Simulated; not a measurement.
Theory: DFT PBE, scalar-relativistic, plane waves, PAW. Settings: cutoff 420 eV, Γ-centred meshes spaced at most about 0.3 Å⁻¹, and about 0.25 Å⁻¹ or finer for metals (2π included), Gaussian smearing. No spin polarisation.

Temperature and zero-point effects are left out.

Task: Order these relaxed structures of LuTa2 by energy, lowest first, with the energy over the lowest of them.
A.

```
Lu Ta
1.0
     4.92996    0.00000    0.00000
    -2.46498    4.26947    0.00000
     0.00000    0.00000    5.85939
Lu Ta
2 4
Direct
  0.33333 0.66667 0.25000
  0.66667 0.33333 0.75000
  0.33333 0.66667 0.75000
  0.66667 0.33333 0.25000
  0.00000 0.00000 0.00000
  0.00000 0.00000 0.50000
```

B.

```
Lu Ta
1.0
     5.11789    0.00000    0.00000
    -2.55894    4.43222    0.00000
     0.00000    0.00000    2.86644
Lu Ta
1 2
Direct
  0.00000 0.00000 0.00000
  0.33333 0.66667 0.00000
  0.66667 0.33333 0.00000
```

C.

```
Lu Ta
1.0
     0.00000    4.02629    4.02629
     4.02629    0.00000    4.02629
     4.02629    4.02629    0.00000
Lu Ta
2 4
Direct
  0.00000 0.00000 0.00000
  0.25000 0.25000 0.25000
  0.62500 0.62500 0.62500
  0.12500 0.62500 0.62500
  0.62500 0.12500 0.62500
  0.62500 0.62500 0.12500
```

Result: C (0 meV/atom), A (253 meV/atom), B (518 meV/atom). Forms: C cubic Laves (C15) type, Fd-3m; A Ni2In type, P6_3/mmc; B P6/mmm. Counting all near atoms (those within 1.25 times the shortest distance at each site; a plus sign parts nearer from farther groups; a slash parts the counts of unlike sites): C has Lu 16, Ta 6+6; A has Lu 11, Ta 11/14; B has Lu 8, Ta 8. All come from invented guesses. Even the lowest of the cells shown lies +0.24 eV/atom against the elements.

Spin–orbit coupling, which can matter for Ta, is left out. Cells relaxed within their symmetry can be saddle points. Some structure types and database cells were kept out of the candidates from the start, so a known form may be missing.
